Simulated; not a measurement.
Level of theory: DFT PBE, scalar-relativistic, plane waves, PAW. Settings: cutoff 420 eV, Γ-centred meshes spaced at most about 0.3 Å⁻¹, and about 0.25 Å⁻¹ or finer for metals (2π included), Gaussian smearing. Spin is collinear in cells that carry moments; the others ran without spin or lost their moments.

These are static total energies at zero pressure.

Two forms of BeRhS3 were relaxed alike.

A. (no moments)

```yaml
crystal:
  lattice:
    - [5.13762, 0.00000, 0.00000]
    - [-2.56881, 4.44931, 0.00000]
    - [0.00000, 0.00000, 4.26185]
  atoms:
    - { symbol: Be, position: [0.00000, 0.00000, 0.50000] }
    - { symbol: Rh, position: [0.00000, 0.00000, 0.00000] }
    - { symbol: S, position: [0.50000, 0.00000, 0.00000] }
    - { symbol: S, position: [0.00000, 0.50000, 0.00000] }
    - { symbol: S, position: [0.50000, 0.50000, 0.00000] }
```

B. (parallel moments up to 0.4 μB)

```yaml
crystal:
  lattice:
    - [4.98489, 0.00000, 0.00000]
    - [-2.49244, 4.31704, 0.00000]
    - [0.00000, 0.00000, 4.16593]
  atoms:
    - { symbol: Be, position: [0.00000, 0.00000, 0.50000] }
    - { symbol: Rh, position: [0.00000, 0.00000, 0.00000] }
    - { symbol: S, position: [0.50000, 0.00000, 0.50000] }
    - { symbol: S, position: [0.00000, 0.50000, 0.50000] }
    - { symbol: S, position: [0.50000, 0.50000, 0.50000] }
```

Question: Which placement of the atoms is lower in energy, and by how much?

Answer: A is lower, by 287 meV/atom. The two share one framework of sites and differ in which element sits where. A has space group P6/mmm (No. 191), 19.5 Å³/atom and no gap on its mesh; B has space group P6/mmm (No. 191), 17.9 Å³/atom and no gap. Counting S atoms around Be and Rh (those within 1.25 times the shortest such distance or 1.15 times the sum of covalent radii; the shortest distance is added where it is long for a bond), A has Be 12 from 3.3 Å, Rh 6 and B has Be 6 from 2.5 Å, Rh 12 from 3.2 Å. Their magnetic states differ too. The lower one is the more open, so pressure narrows the difference. Even the lower one lies +0.68 eV/atom against the reference forms of the elements (uncorrected), so neither is stable at this level. Both come from invented guesses. The lowest form computed isn't among them: it has space group P4/mmm (No. 123), 18.3 Å³/atom and lies 0.31 eV/atom below the best shown.

In P6/mmm at 19.5 Å³/atom an odd number of electrons in the primitive cell allows no gap without spin; a larger cell or a magnetic state could open one. The magnetic state reached may not be the lowest.
